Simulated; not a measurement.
A crystal relaxed with r2SCAN in a plane-wave code has space group Pmn2_1 (No. 31) and a = 4.005 Å, b = 8.050 Å, c = 5.674 Å.

```tsv
atom	site	x	y	z
Ga	2a	0.0000	0.6163	0.0026
Xx	2a	0.5000	0.6109	0.7690
In	2a	0.0000	0.1343	0.9999
Xx	2a	0.5000	0.1379	0.7285
```

With r2SCAN the gap is 1.46 eV and direct, at Γ. The HSE06 gap is direct at Γ: 1.86 eV. The PBE gap is direct at Γ: 0.99 eV. Meshes: r2SCAN 6×4×4, HSE06 4×2×4, PBE 6×4×4.

Question: Which element is Xx?
A. Sb
B. P
C. N
D. As

Answer: B. Xx is P: InGaP₂ as one 8-atom ordering (Pmn2_1) on the zincblende lattice. Ga has 4 P at 2.36–2.40 Å; P has 3 Ga at 2.37–2.40 Å and 1 In at 2.56 Å; In has 4 P at 2.53–2.56 Å; P has 1 Ga at 2.36 Å and 3 In at 2.53–2.55 Å.

All values are calculated for a non-magnetic cell, which may be hypothetical.

Spin-orbit coupling is left out.

The meshes of the hybrids are coarse, so their gaps aren't converged to the digits shown.

Time and hardware: 6 timed runs behind this (inputs of 8 atoms) took 19 s to 2.7 min of wall time each (median 66 s), on 4 threads of Arm Neoverse V1. The hosts were shared, so the times are rough. The program was a development build.
